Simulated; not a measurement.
Forms of AlB2Sb3: one energy to predict

Computed with an electronic-structure code, DFT PBE, scalar-relativistic, plane waves, PAW. All cells share a 420 eV cutoff and Γ-centred k meshes spaced at most about 0.3 Å⁻¹ (about 0.25 or finer for metals, 2π included). No spin polarisation.

These are static total energies at zero pressure. Rows are sorted by volume; energies count from the lowest form computed. Coordination counts Sb atoms around Al and B (those within 1.25 times the shortest such distance or 1.15 times the sum of covalent radii).

```csv
row,form,source,atoms,coordination,V (Å³/atom),gap on mesh (eV),ΔE (meV/atom)
1,Cmc2_1,invented,12,"Al 4, B 4",21.7,0.60,0
2,Cc,invented,12,"Al 4, B 4",21.8,0.51,21
3,Imm2,invented,6,"Al 4, B 4",21.9,0.26,24
4,I-4m2,invented,6,"Al 4, B 4",21.9,0.25,?
5,P3m1,invented,6,"Al 4, B 4",22.0,0,76
```

The cell of row 4:

```
Al B Sb
1.0
    -1.95921    1.95921    8.57306
     1.95921   -1.95921    8.57306
     1.95921    1.95921   -8.57306
Al B Sb
1 2 3
Direct
  0.25000 0.75000 0.50000
  0.57420 0.07420 0.50000
  0.92580 0.42580 0.50000
  0.00000 0.00000 0.00000
  0.64906 0.64906 0.00000
  0.35094 0.35094 0.00000
```

Task: How far above the lowest form does the open row lie?

Result: 51 meV/atom, which puts it above row 3 and below row 5. Counting Sb atoms around Al and B, row 4 and the lowest form (row 1) both have Al 4, B 4.

An observed structure of this formula, if there is one, may be missing.

These runs have no spin–orbit coupling, which can matter for Sb. Kohn–Sham gaps at this level usually fall short of measured ones. The missing spin–orbit coupling can work the other way here. Cells relaxed within their symmetry can be saddle points. Some structure types and database cells were kept out of the candidates from the start, so a known form may be missing.
